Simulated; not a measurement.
**Two states of CoP**

```
Co P
1.0
     0.00000    2.51901    2.51901
     2.51901    0.00000    2.51901
     2.51901    2.51901    0.00000
Co P
1 1
Direct
  0.00000 0.00000 0.00000
  0.50000 0.50000 0.50000
```

Level: PBE, with U_eff = 2.75 eV on Co d (all-electron-ortho-atomic projectors); 420 eV; 8×8×8 Γ-centred mesh; fermi-dirac occupations (width 0.0136 eV); the program, fixed geometry.

State A: Co1 up (collinear spin). State B: no moments (no spin polarisation).

Task: Compare the two self-consistent states.

Result: State A is lower by 213.7 meV an atom at zero smearing.

```json
{"state": "A", "free energy (meV/atom)": "0.0", "largest moment in a small sphere (μB)": "2.09", "net moment (μB/cell)": "2.02", "gap on mesh (eV)": "metal", "pressure (GPa)": "-9.2", "largest force (eV/Å)": "0.00"}
{"state": "B", "free energy (meV/atom)": "213.6", "largest moment in a small sphere (μB)": "0.00", "net moment (μB/cell)": "0.00", "gap on mesh (eV)": "metal", "pressure (GPa)": "-23.1", "largest force (eV/Å)": "0.00"}
```

Origin: a known structure type with other elements, at an estimated volume, so it need not be a known compound. Caveats: atoms or cell far from equilibrium.

Run times: of two timed runs behind this (inputs of 2 atoms), the shorter took 13 s of wall time and the longer 66 s, on one thread (processor not recorded). The program was a development build.
